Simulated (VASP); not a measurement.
Wanted: the native input for a VASP 6.6.1 run.

```
Task                   : single point
Functional             : PBE
Potentials or basis    : VASP PAW PBE potentials, release 64 (Zr_sv, H)
Cutoff                 : 520 eV
k mesh                 : 6 × 6 × 6
Occupations            : gaussian, width 0.1 eV
Spin                   : no spin polarisation
Dipole correction      : no
Further INCAR settings : ALGO = Fast; EDIFF = 1e-06; NBANDS = 14
```

The structure of ZrH2 lies in POSCAR:

```
ZrH2
1.0
    2.8532442100      0.0000000000      0.0000000000
    0.0000000000      2.8532442100      0.0000000000
    0.0000000000      0.0000000000      3.5973783300
Zr H
1 2
Direct
    0.5000000000      0.5000000000      0.5000000000
    0.0000000000      0.0000000000      0.5000000000
    0.0000000000      0.0000000000      0.0000000000
```

The cell was built by a generator and needn't be a form met in nature.

The cell isn't the ideal one: random cell by space group and Wyckoff sites (P4/mmm, No. 123).

The input as run:

INCAR

```
PREC = Accurate
ENCUT = 520
EDIFF = 1E-6
ISMEAR = 0
SIGMA = 0.1
LREAL = False
LASPH = True
NELM = 100
ALGO = Fast
ISIF = 2
LWAVE = False
LCHARG = False
GGA = PE
NBANDS = 14
```

KPOINTS

```
Automatic mesh
0
Gamma
  6 6 6
```

Potentials or basis: VASP PAW PBE potentials, release 64 (Zr_sv, H).

The run is started by

```sh
$ cat potpaw_PBE.64/Zr_sv/POTCAR potpaw_PBE.64/H/POTCAR > POTCAR
$ mpirun -np 1 vasp_std > vasp.out
```

It gave:

* Pressure: 6.9 GPa
* Band gap on the k mesh: none (metal or under the smearing width)

Caveat: the k mesh is coarse (spacing up to 0.37 Å⁻¹), so the values aren't converged.

Wall time 22 s on 1 thread of AMD EPYC 7R13 Processor (Zen 3) (shared host), peak memory 0.12 GiB.
